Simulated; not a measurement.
Method: DFT PBE, scalar-relativistic, plane waves, PAW. Several structures of GaSb3 from a search were relaxed, and the powder pattern of one of them was computed from 10° to 70° in 2θ (λ = 1.5406 Å).

Cu Kα1 powder pattern (kinematic, no thermal factors).
2θ (°) (relative intensity): 15.80 (3), 23.79 (7), 29.04 (3), 29.44 (65), 31.91 (49), 32.22 (100), 38.20 (4), 41.82 (2), 43.96 (40), 44.20 (83), 49.63 (4), 57.06 (17), 57.50 (2), 57.66 (9), 58.76 (4), 61.08 (8), 65.50 (22), 65.91 (2), 66.05 (12), 66.69 (5), 67.42 (11)

Question: Which structure gives it?
A. Space group Pmmm (No. 47), orthorhombic, a = 3.032 Å, b = 3.195 Å, c = 11.210 Å. Ga has 4 Ga at 3.03–3.20 Å and 4 Sb at 3.09 Å; around Sb on a site of symmetry mm2 lie 6 Sb at 3.03–3.36 Å and 2 Ga at 3.09 Å; Sb on a site of symmetry mmm is surrounded by 8 Sb at 3.03–3.36 Å.
B. Space group Cmmm (No. 65), orthorhombic, a = 5.997 Å, b = 11.506 Å, c = 3.193 Å. Around Ga lie 2 Sb at 2.88 Å, 2 Ga at 3.19 Å and 4 Sb at 3.40 Å; Sb on a site of symmetry m2m has 1 Ga at 2.88 Å, 2 Sb at 3.00 Å and 4 Sb at 3.19–3.29 Å; around Sb on a site of symmetry mmm lie 6 Sb at 3.19–3.29 Å and 4 Ga at 3.40 Å.
C. Space group Im-3m (No. 229), cubic, a = 6.039 Å. Ga has 6 Sb at 3.02 Å; Sb is surrounded by 2 Ga at 3.02 Å and 4 Sb at 3.02 Å.

Answer: A. Its strongest line, at 2θ = 32.22°, has d = λ/(2 sin θ) = 2.776 Å and is the (0 1 2) reflection of the conventional Pmmm cell with a = 3.032 Å, b = 3.195 Å, c = 11.210 Å. The others have their strongest lines at 29.6° (Im-3m); 29.8° (Cmmm). In energy it lies 80 meV/atom above the lowest of those shown.

These are computed cells and needn't be stable.

Time and hardware: 3 of the runs behind this (PBE cell relaxation; inputs of 4 atoms) needed 26 s to 3.7 min of wall time each, on one thread of Arm Neoverse V2. Launch command: `dft run input.yaml --threads 1 --pin off --max-ram 2560MiB --backend cpu --events-out ev --progress --plain --runs-dir out`. The hosts were shared, and the program was a development build.
